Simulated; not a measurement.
**NaHoTe2 (NaFeO2-type structure)**

Method: PBEsol, scalar-relativistic; collinear spin; PAW, 420 eV, Γ-centred 8×8×8 mesh, 0.05 eV Gaussian smearing; PAW files: the program's generated set soft_2.

```cif
data_structure
_symmetry_space_group_name_H-M 'P 1'
_symmetry_Int_Tables_number 1
_cell_length_a 7.8585
_cell_length_b 7.8585
_cell_length_c 7.8585
_cell_angle_alpha 32.209
_cell_angle_beta 32.209
_cell_angle_gamma 32.209
_cell_volume 122.54
loop_
_atom_site_label
_atom_site_type_symbol
_atom_site_fract_x
_atom_site_fract_y
_atom_site_fract_z
_atom_site_occupancy
Na1 Na 0.50000 0.50000 0.50000 1
Ho1 Ho 0.00000 0.00000 0.00000 1
Te1 Te 0.25592 0.25592 0.25592 1
Te2 Te 0.74408 0.74408 0.74408 1
```

The start was a prototype's sites filled with these elements, not a measured cell.

Magnetic state: ferromagnetic, site spin moments Ho 3.71 μB.

Path: Γ–T–H2 | H0–L–Γ–S0 | S2–F–Γ, with Γ = (0.000, 0.000, 0.000), T = (0.500, 0.500, 0.500), H2 = (0.814, 0.186, 0.500), H0 = (0.500, -0.186, 0.186), L = (0.500, 0.000, 0.000), S0 = (0.343, -0.343, 0.000), S2 = (0.657, 0.000, 0.343), F = (0.500, 0.000, 0.500) in reciprocal vectors of the calculation's cell.

**Question.** Is it a metal or an insulator, and if it has a gap, where are the band edges on this path?

**Answer.** A metal: bands cross the Fermi level.

Bands as a text map, energy in eV from the Fermi level (dashes), each leg drawn with the same width, + spin up, o spin down, # both:
```
  4.86 |+++++#+++ooo##       o   +#+o++++o       +++ oooo+#oo++
  4.57 |     +oo ++#+#ooo  oo ###ooo+    +o o  oo#o +#oo# +##  
  4.29 |ooo###++# o+o ##+oo #######+oooooo#o+oo++ +oo++++o +#oo
  4.00 |+++      o+ ++++o+###+++++#o+#++++ # +#oooo##ooo #o +++
  3.71 |   #     +      +o#++     ++o+     +o#####++#+++#o+o o 
  3.43 | o#     o     ooo##        #+ o o #o###+++   #oo#+o+o+ 
  3.14 |##oooooo#    o###++         #o###oo#o++oo     ++  +##o#
  2.86 |##+++####oooo#+++  #         ####+#++  ++o          ###
  2.57 |++    ++ ++#++      o      oo+++         +o        o+++
  2.29 |                    +oo  oo++             +o      o+   
  2.00 |                     ++##++                +#o   o+    
  1.71 |                                             +oo#+     
  1.43 |                                              ++       
  1.14 |                                                       
  0.86 |oooo                          ooo                     o
  0.57 |ooo ooooooooooooooooooooooooooooooooooooooooooooooooooo
  0.29 |#####oooooooo        ooooooooo###ooo          ooooooo##
  0.00 |++---++++--ooooooooooooooooo-+++++-oooooooooooooooo-+++
 -0.29 |oo#     ++                  + ooo +                + +o
 -0.57 |ooo#oooooo##oooooooooooo####o#ooo###oooooooooooooo#oooo
 -0.86 |  oo     ##o##       +++ o#o o   o #+       + +++#o +  
 -1.14 |oooo#ooo#o##  ###o  +oooo#  #oooo + o#######o####   ooo
 -1.43 |+++++#++++#####################+##o#+o####++###+####+#+
 -1.71 |      #+   o##  o###        o+   ## ###oo###+    # ##  
 -2.00 |       o#    ###+  ######o #+     #    ++ #       ##   
 -2.29 |         #    #####      +#+       ###ooo#             
 -2.57 |+++++++####+++############++++++++++++#############++++
 -2.86 |     o#++  ########++++++ #        ##o###    +++++#    
        Γ      T      HH       L       Γ       SS      F      Γ
```

Formal charges Na⁺, Ho³⁺, Te²⁻ leave Ho³⁺ with an open 4f¹⁰ shell. The run still finds no gap: within 0.1 eV of the Fermi level the projected states are 92 % Ho 4f.

It took about 5 core-minutes on a shared host.

Without a U or exact exchange the f states pile up at the Fermi level, so the metal found here may be the functional's error. Scalar-relativistic only: spin–orbit splittings of the heavy atoms' levels are missing. The run wasn't fully tested for a lower electronic state. Site moments are of spin, integrated over atomic spheres. No antiparallel order was tried.

A lower state of the open shells can't be excluded, and forces and pressures are less sure for it.
